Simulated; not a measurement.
Method: DFT PBE, scalar-relativistic, plane waves, PAW. Settings: cutoff 420 eV, Γ-centred meshes spaced at most about 0.3 Å⁻¹, and about 0.25 Å⁻¹ or finer for metals (2π included), Gaussian smearing. No spin polarisation in the final relaxations.

These are static total energies at zero pressure.

Compare these two cells of Sn₂BrF, each relaxed at this level.

1.

```
Sn Br F
1.0
     5.03434    0.00000    0.00000
    -2.51717    4.35987    0.00000
     0.00000    0.00000   10.89447
Sn Br F
4 2 2
Cartesian
  0.0000 2.9066 9.3345
  0.0000 2.9066 1.5599
  2.5172 1.4533 1.5599
  2.5172 1.4533 9.3345
  0.0000 0.0000 6.6415
  0.0000 0.0000 4.2530
  0.0000 0.0000 1.6647
  0.0000 0.0000 9.2297
```

2.

```
Sn Br F
1.0
     3.45073    0.00000    0.00000
    -1.72537    2.98842    0.00000
     0.00000    0.00000    9.51398
Sn Br F
2 1 1
Direct
  0.66667 0.33333 0.29032
  0.66667 0.33333 0.70968
  0.66667 0.33333 0.00000
  0.00000 0.00000 0.50000
```

**Question.** Which form is favoured at zero pressure, and by what margin per atom?

**Answer.** Cell 2 is lower, by 279 meV/atom. Cell 1 has space group P6/mmm (No. 191), 29.9 Å³/atom and no gap on its mesh; cell 2 has space group P-6m2 (No. 187), 24.5 Å³/atom and no gap. The shortest distance is 2.39 Å (Br–Br) in cell 1 and 2.76 Å (Sn–Br) in cell 2. Cell 1 holds Br–Br pairs (shortest 2.39 Å); in cell 2 the shortest Br–Br distance is 3.45 Å. The denser one is the lower, and pressure would at first widen the difference. In cell 1, Sn is surrounded by 3 Sn at 2.91 Å, 3 F at 2.91 Å and 1 Sn at 3.12 Å; Br is surrounded by 1 Br at 2.39 Å and 1 F at 2.59 Å; F is surrounded by 1 Br at 2.59 Å, 6 Sn at 2.91 Å and 1 F at 3.33 Å (long contacts). In cell 2, around Sn lie 1 Br at 2.76 Å and 3 F at 2.82 Å; around Br lie 2 Sn at 2.76 Å and 6 Br at 3.45 Å; around F lie 6 Sn at 2.82 Å and 6 F at 3.45 Å (long contacts). Both come from invented guesses. A third cell relaxed alike, in I4/mmm, lies 94 meV/atom below the lower of the two.

No dispersion correction is applied, so the spacing and binding between layers, chains or molecules are poorly described (P6/mmm), and this can change margins and order among such cells. Cells relaxed within their symmetry can be saddle points.

Cost: 3 of the runs behind this (PBE cell relaxation; inputs of 4 to 8 atoms) needed 3.1 to 4.5 min of wall time each, on one thread of Intel Xeon Platinum 8259CL (Skylake/Cascade Lake). Launch command: `dft run input.yaml --threads 1 --pin off --max-ram 2560MiB --backend cpu --events-out ev --progress --plain --runs-dir out`. The hosts were shared, and the program was a development build.
